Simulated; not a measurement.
This run works on a generated trial structure, not on a known crystal.

Input and command of a plane-wave DFT calculation:

```yaml
crystal:
  lattice:
    - [4.8529320555, 0.0, 0.0]
    - [-2.4264660278, 4.2027624429, 0.0]
    - [0.0, 0.0, 6.7782969621]
  atoms:
    - { symbol: Hg, position: [0.6666666667, 0.3333333333, 0.75] }
    - { symbol: Hg, position: [0.3333333333, 0.6666666667, 0.25] }
    - { symbol: Te, position: [0.3333333333, 0.6666666667, 0.75] }
    - { symbol: Te, position: [0.6666666667, 0.3333333333, 0.25] }
basis:
  ecutwfc: 420
kpoints:
  mp_grid: { grid: [12, 12, 8] }
hamiltonian:
  xc: pbe
  dispersion: d3bj
scf:
  occupations: { method: gaussian, width: 0.1 }
output:
  forces: true
  stress: true
  eigenvalues: true
relax:
  adjacent_minimum: "off"
  f_tol: 0.01
  max_steps: 80
  cell: { stress_tol: 0.05 }
```

```bash
dft run input.yaml --threads 1 --pin off --max-ram 2048MiB --backend cpu --events-out ev --progress --plain --runs-dir out
```

Processor: Arm Neoverse V2, 1 thread, on a host shared with other jobs.

Problem. How long does it run, and how much memory does it take?

Solution. About 2.5 min, peak memory 0.67 GiB. It solves 44 bands at 95 k points (after reduction by symmetry) with about 2681 plane waves (on the last cell), in 23 SCF iterations over 5 ionic steps.
